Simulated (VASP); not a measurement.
Runs of VASP 6.6.1 on Ga2PN. The structure is monoclinic, space group Cm (No. 8). Conventional cell: a = 11.678 Å, b = 3.521 Å, c = 6.098 Å, α = 90.00°, β = 100.02°, γ = 90.00°. Ga (site symmetry m) has 3 N at 2.16 Å and 1 P at 2.16 Å as nearest neighbours. Ga (site symmetry m) has 2 N at 2.16 Å and 2 P at 2.16 Å as nearest neighbours. Ga (site symmetry m) has 1 N at 2.16 Å and 3 P at 2.16 Å as nearest neighbours. Ga (site symmetry m) is surrounded by 2 N at 2.16 Å and 2 P at 2.16 Å. N (site symmetry m) has 4 Ga at 2.16 Å as nearest neighbours. N (site symmetry m) is surrounded by 4 Ga at 2.16 Å. P (site symmetry m) has 4 Ga at 2.16 Å as nearest neighbours. P (site symmetry m) is surrounded by 4 Ga at 2.16 Å. The cell comes from a database or a generator and needn't be the stable form of this composition.

```csv
task,level,cell,k mesh,cutoff (eV),mesh quality,gap on the mesh (eV),pressure (GPa),relaxed volume (Å³/atom),largest force (eV/Å)
relaxation of cell and atoms,PBE,relaxed,5 × 4 × 4,600,not flagged,0.18,0.0,15.84,-
band structure,PBEsol,as given,5 × 4 × 4,520,not flagged,1.32,5.0,-,(a)
relaxation of cell and atoms,PBEsol,relaxed,5 × 4 × 4,600,not flagged,0.22,0.0,15.25,0.01
relaxation of cell and atoms,PBEsol,relaxed,2 × 2 × 2,600,coarse,(b),0.0,15.24,-
```

Alike in all rows: potentials or basis VASP PAW PBE potentials, release 64 (Ga_d, N, P); no spin polarisation; smearing gaussian 0.02 eV.

Q: Fill in the values left out.

A: (a) 4.47; (b) 0.32.

Caveats: some runs use coarse meshes; the PAW data sets were made with another functional, which shifts forces and pressure a little (some runs); an odd mesh through Γ misses points on the zone boundary, where band edges often lie (some runs).

A k mesh can miss the band edges, and the runs leave out spin-orbit coupling on Ga.

Not every run made on this cell is shown here.

Wall time of the runs with 16 atoms in the input: PBEsol band structure, 10 min; PBEsol cell relaxation (2 runs), 12 to 31 min each; PBE cell relaxation, 39 min. They ran on 8 MPI ranks of various Intel Xeon processors. Launch command: `mpirun -np 8 vasp_std > vasp.out`. Each time covers all that its run computed. The hosts were shared with other jobs, which can slow a run.
